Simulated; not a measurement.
**Bi started on a Ca site next to Bi started on a Ca site in rocksalt CaO, 64 atoms, charge 0**

Computed with an electronic-structure code, DFT, PBEsol, PAW, plane waves.

Command:

```sh
dft run in.yaml --threads 7 --pin off --max-ram 13300MiB --runs-dir r --events-out ev --progress --plain
```

The input less its lattice and atoms:

```yaml
crystal:
  symmetry: { detect: false }
kpoints:
  mp_grid: { grid: [1, 1, 1], shift: [0.25, 0.25, 0.25] }
hamiltonian:
  xc: pbesol
scf:
  occupations: { method: fermi_dirac, width: 0.01 }
relax:
  f_tol: 0.03
  max_steps: 80
  escape_saddle: false
  adjacent_minimum: "off"
output:
  forces: true
  eigenvalues: true
  populations: true
```

Start:

```xyz
64
Lattice="9.5352 0.0000 0.0000 0.0000 9.5352 0.0000 0.0000 0.0000 9.5352" Properties=species:S:1:pos:R:3 pbc="T T T"
O     2.3572    9.5121    9.5069
O     2.4220    0.0089    4.7713
O     2.3371    4.7910    9.5077
O     2.3751    4.7344    4.7638
O     7.1430    9.5167    9.5302
O     7.1275    9.5232    4.7377
O     7.1614    4.7485    0.0088
O     7.1900    4.7627    4.7621
O     0.0024    2.3630    0.0137
O     9.4980    2.3634    4.7939
O     0.0443    7.1493    0.0185
O     0.0184    7.1568    4.7629
O     4.7393    2.4160    0.0188
O     4.7754    2.3667    4.7510
O     4.7782    7.1492    0.0169
O     4.7844    7.1387    4.7713
O     9.5321    9.5171    2.4042
O     0.0304    0.0089    7.1368
O     9.5305    4.7611    2.3934
O     9.5215    4.7843    7.1681
O     4.8152    9.5222    2.3876
O     4.7620    9.5171    7.1454
O     4.7650    4.7647    2.3943
O     4.7943    4.7646    7.1503
O     2.3744    2.3990    2.3735
O     2.3946    2.3694    7.1664
O     2.3754    7.1444    2.3917
O     2.3797    7.1527    7.1796
O     7.1279    2.3804    2.3734
O     7.1502    2.3901    7.1776
O     7.1407    7.1238    2.4008
O     7.1720    7.1605    7.1606
Ca    0.0069    0.0196    0.0041
Ca    0.0078    0.0180    4.8015
Ca    9.5112    4.7675    9.5321
Ca    9.5166    4.7753    4.7314
Ca    4.7881    0.0203    0.0095
Ca    4.7806    9.5331    4.8084
Ca    4.7417    4.7976    9.5346
Ca    2.3899    2.3711    9.5164
Ca    2.3783    7.1791    0.0194
Ca    2.3736    7.1514    4.7767
Ca    7.1171    2.3584    0.0073
Ca    7.1468    2.3848    4.7922
Ca    7.1760    7.1704    0.0244
Ca    7.1491    7.1605    4.7305
Ca    2.4057    0.0515    2.3718
Ca    2.3705    0.0050    7.1376
Ca    2.3768    4.7403    2.3787
Ca    2.3743    4.7963    7.1668
Ca    7.1447    9.5278    2.3908
Ca    7.1725    0.0112    7.1850
Ca    7.1438    4.7874    2.3844
Ca    7.1021    4.7445    7.1408
Ca    0.0103    2.4379    2.3618
Ca    9.5330    2.3891    7.1388
Ca    9.5174    7.1581    2.3901
Ca    9.5290    7.1068    7.1751
Ca    4.7879    2.3736    2.3656
Ca    4.7892    2.3773    7.1872
Ca    4.7496    7.1163    2.3585
Ca    4.7742    7.1412    7.1934
Bi    4.7949    4.7862    4.7457
Bi    2.3692    2.3500    4.7749
```

Steps:

```json
{"step": "start", "energy less the first (eV)": "0.000", "largest force component (eV/Å)": "0.892"}
{"step": "1", "energy less the first (eV)": "-0.245", "largest force component (eV/Å)": "0.692"}
{"step": "2", "energy less the first (eV)": "-1.309", "largest force component (eV/Å)": "1.166"}
{"step": "3", "energy less the first (eV)": "-1.713", "largest force component (eV/Å)": "0.929"}
{"step": "4", "energy less the first (eV)": "-1.871", "largest force component (eV/Å)": "0.176"}
{"step": "5", "energy less the first (eV)": "-1.899", "largest force component (eV/Å)": "0.132"}
{"step": "6", "energy less the first (eV)": "-1.913", "largest force component (eV/Å)": "0.065"}
{"step": "7", "energy less the first (eV)": "-1.916", "largest force component (eV/Å)": "0.012"}
```

A structure on the way, about -1.31 eV from the start:

```
O Ca Bi
1.0
     9.53520    0.00000    0.00000
     0.00000    9.53520    0.00000
     0.00000    0.00000    9.53520
O Ca Bi
32 30 2
Direct
  0.24948 0.99949 0.00275
  0.25193 0.99049 0.50536
  0.25119 0.49972 0.00036
  0.23101 0.52002 0.50102
  0.74975 0.99956 0.99964
  0.75145 0.99864 0.49983
  0.75104 0.50050 0.00004
  0.75940 0.50310 0.49847
  0.00101 0.24915 0.00283
  0.98513 0.24821 0.50664
  0.99906 0.74995 0.00009
  0.99972 0.75115 0.49959
  0.50017 0.24870 0.99875
  0.51749 0.22698 0.49479
  0.49927 0.74743 0.99923
  0.50287 0.76025 0.49716
  0.00044 0.99921 0.25071
  0.99991 0.00049 0.74977
  0.00141 0.49795 0.25070
  0.99943 0.50103 0.75287
  0.49985 0.00117 0.24641
  0.50010 0.99870 0.75080
  0.50378 0.50467 0.24636
  0.49971 0.50003 0.75287
  0.25391 0.25112 0.24739
  0.24411 0.24410 0.75733
  0.25158 0.75098 0.24859
  0.25008 0.74795 0.75095
  0.75151 0.25036 0.24769
  0.74670 0.25072 0.75124
  0.75126 0.74978 0.25043
  0.74958 0.75017 0.75036
  0.00074 0.00073 0.00106
  0.99738 0.99830 0.50068
  0.00070 0.49990 0.00076
  0.99599 0.50206 0.50063
  0.50040 0.99754 0.99912
  0.50356 0.99509 0.50035
  0.50108 0.49872 0.99964
  0.25051 0.24966 0.00107
  0.24751 0.75044 0.00005
  0.24727 0.75383 0.49913
  0.75123 0.25099 0.00004
  0.75143 0.24842 0.49934
  0.74948 0.75069 0.99995
  0.75308 0.75378 0.49969
  0.24941 0.99962 0.25108
  0.24863 0.99522 0.75561
  0.24852 0.50401 0.24760
  0.24586 0.50112 0.75438
  0.75000 0.00086 0.25067
  0.75029 0.99901 0.75096
  0.75402 0.50036 0.24675
  0.75071 0.50077 0.75224
  0.99957 0.24899 0.25026
  0.99457 0.25122 0.75466
  0.00198 0.75093 0.24960
  0.99841 0.74927 0.75047
  0.50624 0.24864 0.24519
  0.49951 0.24550 0.75188
  0.50043 0.75457 0.24610
  0.50006 0.75154 0.75143
  0.49958 0.50093 0.49855
  0.24718 0.24951 0.50297
```

End:

```xyz
64
Lattice="9.5352 0.0000 0.0000 0.0000 9.5352 0.0000 0.0000 0.0000 9.5352" Properties=species:S:1:pos:R:3 pbc="T T T"
O     2.3886    0.0110    0.0052
O     2.4327    9.4359    4.7792
O     2.3707    4.7801    0.0014
O     2.1226    5.0280    4.7619
O     7.1619    9.5235    0.0035
O     7.2049    9.4801    4.7714
O     7.1397    4.7617    0.0030
O     7.2483    4.7182    4.7663
O     0.0121    2.3880    0.0051
O     9.4355    2.4323    4.7787
O     9.5241    7.1612    0.0037
O     9.4801    7.2050    4.7715
O     4.7810    2.3701    0.0011
O     5.0293    2.1209    4.7619
O     4.7623    7.1386    0.0029
O     4.7181    7.2478    4.7658
O     0.0174    0.0165    2.3877
O     0.0145    0.0138    7.1580
O     9.5231    4.7712    2.3616
O     9.5231    4.7720    7.1800
O     4.7724    9.5218    2.3613
O     4.7726    9.5221    7.1798
O     4.7459    4.7451    2.3393
O     4.7444    4.7435    7.2106
O     2.4135    2.4126    2.3321
O     2.4013    2.4000    7.2067
O     2.3774    7.1653    2.3606
O     2.3783    7.1606    7.1795
O     7.1664    2.3766    2.3604
O     7.1616    2.3779    7.1793
O     7.1355    7.1348    2.3848
O     7.1342    7.1336    7.1555
Ca    0.0057    0.0051    0.0048
Ca    0.0199    0.0200    4.7731
Ca    9.5201    4.7756    0.0037
Ca    9.4752    4.8097    4.7720
Ca    4.7763    9.5193    0.0035
Ca    4.8103    9.4744    4.7720
Ca    4.7611    4.7600    0.0045
Ca    2.3908    2.3897    0.0030
Ca    2.3747    7.1660    0.0032
Ca    2.3399    7.2103    4.7694
Ca    7.1669    2.3741    0.0030
Ca    7.2108    2.3396    4.7695
Ca    7.1452    7.1445    0.0034
Ca    7.1292    7.1288    4.7698
Ca    2.3934    9.5315    2.3908
Ca    2.3915    9.5270    7.1557
Ca    2.3455    4.8066    2.3619
Ca    2.3458    4.8033    7.1775
Ca    7.1634    9.5225    2.3934
Ca    7.1629    9.5218    7.1492
Ca    7.1577    4.7577    2.3879
Ca    7.1563    4.7581    7.1532
Ca    9.5320    2.3922    2.3907
Ca    9.5278    2.3910    7.1557
Ca    9.5230    7.1632    2.3932
Ca    9.5222    7.1625    7.1494
Ca    4.8076    2.3448    2.3622
Ca    4.8043    2.3450    7.1772
Ca    4.7586    7.1568    2.3877
Ca    4.7587    7.1555    7.1534
Bi    4.6453    4.6454    4.7764
Bi    2.5029    2.5029    4.7736
```

The run converged.

Time: 90 s of wall time on 7 threads of a Neoverse-V2 processor, on a host shared with other runs; peak host memory 1.9 GiB.

(1) How much energy did the relaxation gain, and which atom moved most?

The one k point has no symmetry partners, which can distort the end along one axis.

## Answers

(1) 1.92 eV in 7 steps, from a start with small random displacements; atom 4 (O) moved 0.39 Å, the median atom 0.05 Å (drift of the whole cell removed).
